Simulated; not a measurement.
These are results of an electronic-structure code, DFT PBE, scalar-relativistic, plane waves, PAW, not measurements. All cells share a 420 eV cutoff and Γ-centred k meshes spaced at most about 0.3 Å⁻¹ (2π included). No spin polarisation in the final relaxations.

Temperature and zero-point effects are left out.

Compare these two cells of SnGe₂Te₃, each relaxed at this level.

A.

```yaml
crystal:
  lattice:
    - [4.31895, 0.00000, 0.00000]
    - [-2.15947, 3.74032, 0.00000]
    - [0.00000, 0.00000, 11.04872]
  atoms:
    - { symbol: Sn, position: [0.33333, 0.66667, 0.33635] }
    - { symbol: Ge, position: [0.00000, 0.00000, 0.99507] }
    - { symbol: Ge, position: [0.66667, 0.33333, 0.67697] }
    - { symbol: Te, position: [0.00000, 0.00000, 0.49213] }
    - { symbol: Te, position: [0.66667, 0.33333, 0.12737] }
    - { symbol: Te, position: [0.33333, 0.66667, 0.80911] }
```

B.

```yaml
crystal:
  lattice:
    - [-2.17883, 2.17883, 9.22188]
    - [2.17883, -2.17883, 9.22188]
    - [2.17883, 2.17883, -9.22188]
  atoms:
    - { symbol: Sn, position: [0.00000, 0.00000, 0.00000] }
    - { symbol: Ge, position: [0.66857, 0.66857, 0.00000] }
    - { symbol: Ge, position: [0.33143, 0.33143, 0.00000] }
    - { symbol: Te, position: [0.82809, 0.82809, 0.00000] }
    - { symbol: Te, position: [0.50000, 0.50000, 0.00000] }
    - { symbol: Te, position: [0.17191, 0.17191, 0.00000] }
```

Problem. Which would you expect to be lower, and how large is the difference?

Solution. A is lower, by 23 meV/atom. A has Sn and Ge ordered on rock salt sites, space group P3m1 (No. 156), 29.7 Å³/atom and a gap of 0.52 eV on its mesh; B has Sn and Ge ordered on rock salt sites, space group I4/mmm (No. 139), 29.2 Å³/atom and a gap of 0.24 eV. In A, Sn is surrounded by 3 Te at 3.03 Å and 3 Te at 3.40 Å; around Ge on its first site lie 3 Te at 2.89 Å and 3 Te at 3.23 Å; Te on its first site has 3 Sn at 3.03 Å and 3 Ge at 3.22 Å; 3 more sites not described. In B, Sn has 6 Te at 3.08–3.17 Å; Ge is surrounded by 6 Te at 2.94–3.11 Å; Te on a site of symmetry 4mm has 5 Ge at 2.94–3.08 Å and 1 Sn at 3.17 Å; 1 more site not described. Both come from invented guesses.

Spin–orbit coupling, which can matter for Te, is left out. Kohn–Sham gaps at this level usually fall short of measured ones. The missing spin–orbit coupling can work the other way here. Cells relaxed within their symmetry can be saddle points.

Of two of the runs behind this (PBE cell relaxation; inputs of 6 atoms), the shorter took 14 min of wall time and the longer 15 min, on one thread of AMD EPYC (Zen 3). Launch command: `dft run input.yaml --threads 1 --pin off --max-ram 2560MiB --backend cpu --events-out ev --progress --plain --runs-dir out`. The hosts were shared, and the program was a development build.
